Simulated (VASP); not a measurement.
# Li2TaO3 (P1) in VASP: relaxation of cell and atoms with PBE

Aim: the relaxation of cell and atoms of Li2TaO3 with PBE.

Everything below comes from runs of VASP 6.6.1. Logs are shortened: lines on timing, memory, paths and dates and some standing lists are left out, and cuts for length are marked.

## 1. The crystal as given

The typed cell holds 12 atoms: a = 5.122 Å, b = 5.105 Å, c = 5.316 Å, α = 99.30°, β = 99.33°, γ = 116.94°.

The cell was built by a generator and needn't be a form met in nature.

## 2. Relaxation of cell and atoms, PBE

Contents of INCAR:

```
  ALGO = Fast
  EDIFF = 1E-5
  EDIFFG = -0.03
  ENCUT = 520
  GGA = PE
  IBRION = 2
  ISIF = 3
  ISMEAR = 0
  ISYM = 0
  KPAR = 4
  LASPH = True
  LCHARG = False
  LREAL = Auto
  LWAVE = False
  NELM = 80
  NSW = 110
  PREC = Normal
  SIGMA = 0.15
```

Contents of KPOINTS:

```
k-points
0
Gamma
  5 5 5
```

Contents of POSCAR:

```
Li2TaO3
1.0
    2.6823793600     -4.3633798200      0.0098554500
    2.6662659300      4.3537793500      0.0072931200
   -1.6613616500      0.0015539400      5.0501899200
Li Ta O
4 2 6
Direct
    0.9813083300      0.9813144200      0.4793067800
    0.6498437900      0.3086334300      0.4693001800
    0.3094976500      0.6306543000      0.5067221700
    0.5276115200      0.5017552600      0.0068733300
    0.8754166500      0.1316480600      0.0046870700
    0.1481227600      0.8638767700      0.9750019500
    0.3828304700      0.0607898100      0.7475391500
    0.9140674800      0.5776230000      0.2225258600
    0.5811589200      0.9459184100      0.2030158200
    0.0425985200      0.4052072900      0.8078252200
    0.2710978300      0.2747843400      0.2527815700
    0.6921815500      0.7100777400      0.7169101500
```

Potentials or basis: VASP PAW PBE potentials, release 64 (Li_sv, Ta_pv, O).

Started as:

```console
$ cat potpaw_PBE.64/Li_sv/POTCAR potpaw_PBE.64/Ta_pv/POTCAR potpaw_PBE.64/O/POTCAR > POTCAR
$ mpirun -np 4 vasp_std > vasp.out
```

OUTCAR:

```text
EDIFF = 1E-5
   EDIFFG = -0.03
   ENCUT = 520
   GGA = PE
   IBRION = 2
   ISIF = 3
   ISMEAR = 0
   ISYM = 0
   LASPH = True
   LREAL = Auto
   NELM = 80
   NSW = 110
   PREC = Normal

 ion  position               nearest neighbor table
   1  0.981  0.981  0.479-   8 2.13   7 2.13   9 2.23  12 2.24  11 2.25   5 2.79   6 2.88   5 2.98
                             6 2.99
   2  0.650  0.309  0.469-   9 1.99  11 2.01  12 2.15   8 2.22  10 2.27   6 3.04   5 3.07
   3  0.309  0.631  0.507-  12 1.92  11 1.99   7 2.19   8 2.20   6 2.98   5 3.05
   4  0.528  0.502  0.007-   8 1.95  12 2.09  11 2.11   7 2.16   9 2.21   5 2.89   6 2.90   6 2.92
                             5 3.00
   5  0.875  0.132  0.005-  10 1.86   9 1.96  11 1.97  12 2.12   8 2.29   6 2.36   7 2.50   1 2.79
                             4 2.89   1 2.98   4 3.00   3 3.05   2 3.07   6 3.30   6 3.39
   6  0.148  0.864  0.975-   7 1.92  11 2.12  10 2.14   9 2.16   8 2.20  12 2.21   5 2.36   1 2.88
                             4 2.90   4 2.92   3 2.98   1 2.99   2 3.04   5 3.30   5 3.39
   7  0.383  0.061  0.748-   6 1.92   1 2.13   4 2.16   3 2.19   5 2.50
   8  0.914  0.578  0.223-   4 1.95   1 2.13   3 2.20   6 2.20   2 2.22   5 2.29
   9  0.581  0.946  0.203-   5 1.96   2 1.99   6 2.16   4 2.21   1 2.23
  10  0.043  0.405  0.808-   5 1.86   6 2.14   2 2.27
  11  0.271  0.275  0.253-   5 1.97   3 1.99   2 2.01   4 2.11   6 2.12   1 2.25
  12  0.692  0.710  0.717-   3 1.92   4 2.09   5 2.12   2 2.15   6 2.21   1 2.24

IMPORTANT INFORMATION: All symmetrisations will be switched off!
NOSYMM: (Re-)initialisation of all symmetry stuff for point group C_1.

----------------------------------------------------------------------------------------

                                     Primitive cell

  volume of cell :     117.8563

  direct lattice vectors                    reciprocal lattice vectors
     2.682379360 -4.363379820  0.009855450     0.186561089 -0.114353368  0.061408213
     2.666265930  4.353779350  0.007293120     0.186972699  0.115079955  0.061473024
    -1.661361650  0.001553940  5.050189920    -0.000634087  0.000056971  0.197803742

  length of vectors
     5.121946858  5.105332685  5.316440837     0.227272307  0.227993682  0.197804767

  position of ions in fractional coordinates (direct lattice)
     0.981308330  0.981314420  0.479306780
     0.649843790  0.308633430  0.469300180
     0.309497650  0.630654300  0.506722170
     0.527611520  0.501755260  0.006873330
     0.875416650  0.131648060  0.004687070
     0.148122760  0.863876770  0.975001950
     0.382830470  0.060789810  0.747539150
     0.914067480  0.577623000  0.222525860
     0.581158920  0.945918410  0.203015820
     0.042598520  0.405207290  0.807825220
     0.271097830  0.274784340  0.252781570
     0.692181550  0.710077740  0.716910150

  ion indices of the primitive-cell ions
   primitive index   ion index
                 1           1
[... 113 lines left out ...]
   LRPA    =     F    only Hartree local field effects (RPA)
 conjugate gradient relaxation of ions
 non-spin polarized calculation
 RMM-DIIS sequential band-by-band and
 Gauss-broadening in eV      SIGMA  =   0.15
  energy-cutoff  :      520.00
  volume of cell :      117.86
 maximum number of plane-waves:      3194
   NGX = 19   NGY = 19   NGZ = 19

--------------------------------------- Ionic step        1  -------------------------------------------

 number of electron      69.9999969 magnetization

 Free energy of the ion-electron system (eV)
  ---------------------------------------------------
  ext. energy  EPLUGINS =         0.00000000
  ---------------------------------------------------
  free energy    TOTEN  =       -87.16186062 eV

  energy without entropy =      -87.16185790  energy(sigma->0) =      -87.16185926

------------------------ aborting loop because EDIFF is reached ----------------------------------------

  FORCE on cell =-STRESS in cart. coord.  units (eV):
  Direction    XX          YY          ZZ          XY          YZ          ZX
  --------------------------------------------------------------------------------------
  -------------------------------------------------------------------------------------
  Total       -3.1982688     17.6018813      1.7520363     -0.8140546      0.5225627     -3.7948372
  in kB      -43.4783150    239.2857507     23.8177557    -11.0665252      7.1038887    -51.5882628
  external PRESSURE =      73.2083971 kB  Pullay stress =       0.0000000 kB
[... 119 lines left out ...]
  FREE ENERGIE OF THE ION-ELECTRON SYSTEM (eV)
  ---------------------------------------------------
  free  energy   TOTEN  =       -87.4712045012 eV

  energy  without entropy=      -87.4217398214  energy(sigma->0) =      -87.44647216

[... ionic steps 4 to 24 ...]

--------------------------------------- Ionic step       25  -------------------------------------------

 number of electron      70.0000011 magnetization

------------------------ aborting loop because EDIFF is reached ----------------------------------------
[... 87 lines left out ...]
--------------------------------------- Ionic step       27  -------------------------------------------

 number of electron      70.0000014 magnetization

 Free energy of the ion-electron system (eV)
  ---------------------------------------------------
  ext. energy  EPLUGINS =         0.00000000
  ---------------------------------------------------
  free energy    TOTEN  =       -89.46480227 eV

  energy without entropy =      -89.46421392  energy(sigma->0) =      -89.46450809

 E-fermi :   5.6337     XC(G=0): -10.8712

 val. band max:        5.4275930331   @ k =   0.0000   0.0000   0.4000
 cond. band min:       5.8877210981   @ k =  -0.0000  -0.4000   0.4000
 fundamental gap:      0.4601280650
 Fermi energy:         5.6337336982

 k-point     1 :       0.0000    0.0000    0.0000
  band No.  band energies     occupation
      1     -41.0298      2.00000
      2     -40.9557      2.00000
      3     -40.6938      2.00000
      4     -40.6679      2.00000
      5     -30.9374      2.00000
      6     -30.8610      2.00000
[... 1069 lines left out ...]
     41       9.4298      0.00000
     42      10.0538      0.00000

 [... further k-points ...]

------------------------ aborting loop because EDIFF is reached ----------------------------------------

  FORCE on cell =-STRESS in cart. coord.  units (eV):
  Direction    XX          YY          ZZ          XY          YZ          ZX
  --------------------------------------------------------------------------------------
  -------------------------------------------------------------------------------------
  Total       -0.0238469      0.0558174      0.0493571      0.0075666     -0.0480550      0.0449538
  in kB       -0.3233774      0.7569166      0.6693113      0.1026075     -0.6516540      0.6096003
  external PRESSURE =       0.3676168 kB  Pullay stress =       0.0000000 kB
[... 27 lines left out ...]
  FREE ENERGIE OF THE ION-ELECTRON SYSTEM (eV)
  ---------------------------------------------------
  free  energy   TOTEN  =       -89.4648022689 eV

  energy  without entropy=      -89.4642139172  energy(sigma->0) =      -89.46450809

 reached required accuracy - stopping structural energy minimisation
```

OSZICAR:

```text
N       E                     dE             d eps       ncg     rms          rms(c)
DAV:   1     0.683205762494E+03    0.68321E+03   -0.37687E+04  5292   0.181E+03
DAV:   2    -0.389807198454E+02   -0.72219E+03   -0.70508E+03  6346   0.498E+02
DAV:   3    -0.960877194190E+02   -0.57107E+02   -0.56825E+02  7300   0.130E+02
[... 441 lines left out ...]
DAV:   1    -0.894647031168E+02   -0.31273E-03   -0.14767E-01  5342   0.235E+00    0.122E-01
RMM:   2    -0.894647770979E+02   -0.73981E-04   -0.27859E-03  6498   0.351E-01    0.633E-02
RMM:   3    -0.894647662572E+02    0.10841E-04   -0.75077E-04  7306   0.172E-01    0.161E-02
RMM:   4    -0.894647871810E+02   -0.20924E-04   -0.27392E-04  7969   0.910E-02    0.117E-02
RMM:   5    -0.894648012116E+02   -0.14031E-04   -0.16454E-04  7053   0.587E-02    0.957E-03
RMM:   6    -0.894648022689E+02   -0.10573E-05   -0.19822E-05  4254   0.393E-02
  27 F= -.89464802E+02 E0= -.89464508E+02  d E =-.410226E-03
```

Wall time 28 min (4 MPI ranks of AMD EPYC 7R13 (Zen 3), shared host); peak memory 0.28 GiB.

These settings aren't checked as converged: the numbers below hold their error.

Results:

* Free energy: -89.4648 eV
* Relaxed volume: 9.85 Å³/atom
* Relaxed cell: a = 5.153 Å, b = 5.162 Å, c = 5.318 Å, α = 99.17°, β = 99.54°, γ = 118.29°
* Space group after relaxing (to 0.05 Å): P1 (No. 1)
* Energy gained by relaxing: 191.9 meV/atom
* Ionic steps: 27
* Largest force after relaxing: 0.029 eV/Å
* Band gap on the k mesh: 0.46 eV, indirect (least direct gap 0.88 eV)

Caveat: the cutoff is under 1.25 times the usual one of these potentials, so pressure, stress and relaxed cells hold a basis-set (Pulay) error; spin-orbit coupling is left out, which moves the levels of the heavy elements; an odd mesh through Γ misses points on the zone boundary, where band edges often lie.
